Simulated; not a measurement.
**Stability checks on a candidate for TiBr3**

The structure comes from a generated guess, relaxed at this level; another structure or a mixture of phases may lie lower.

Theory: DFT PBE, scalar-relativistic, plane waves, PAW. Settings of the last relaxation (4-atom cell): 420 eV, 10×10×12 k points, Gaussian smearing of 0.10 eV, collinear spin.

```cif
data_structure
_symmetry_space_group_name_H-M 'Cmmm'
_symmetry_Int_Tables_number 65
_cell_length_a 5.1338
_cell_length_b 14.5636
_cell_length_c 3.6686
_cell_angle_alpha 90.000
_cell_angle_beta 90.000
_cell_angle_gamma 90.000
_cell_volume 274.29
loop_
_atom_site_label
_atom_site_type_symbol
_atom_site_symmetry_multiplicity
_atom_site_Wyckoff_symbol
_atom_site_fract_x
_atom_site_fract_y
_atom_site_fract_z
_atom_site_occupancy
Ti1 Ti 2 d 0.00000 0.00000 0.50000 1
Br1 Br 4 i 0.50000 0.37412 0.00000 1
Br2 Br 2 c 0.50000 0.00000 0.50000 1
```

Energies over the elements count from the elements' standard structures at the same level, with no fitted energy shifts. The references include crystalline Br.

Problem. These tests were run: energy against the elements; phonons on a 2×2×2 q mesh. What do they show?

Solution.

```csv
test,result
energy against the elements,−1.16 eV/atom
phonons on a 2×2×2 q mesh,imaginary modes down to 105i cm⁻¹
```

It fails one test: phonons on a 2×2×2 q mesh. So it isn't even a local minimum.

No dispersion correction is applied, so the spacing and binding between layers, chains or molecules are poorly described. No Hubbard U is applied to the open shell of Ti. The reference form of Br is held partly by dispersion forces, which this level lacks. Another magnetic order may lie lower. The run for the phonons used a 10×10×12 k mesh and Gaussian smearing of 0.20 eV. The cell carries site moments Ti 0.8 μB.

Wall times, where recorded: PBE single point (4 atoms), 3.3 s; PBE cell relaxation (4 atoms), 34 s; PBE phonon run, 33 min. They ran on 4 threads of Intel Xeon 6975P-C (Granite Rapids). Launch command: `dft run input.yaml --threads 4 --pin off --max-ram 8192MiB --backend cpu --events-out ev --progress --plain --runs-dir out`. Each time covers all that its run computed. The hosts were shared, and the program was a development build.
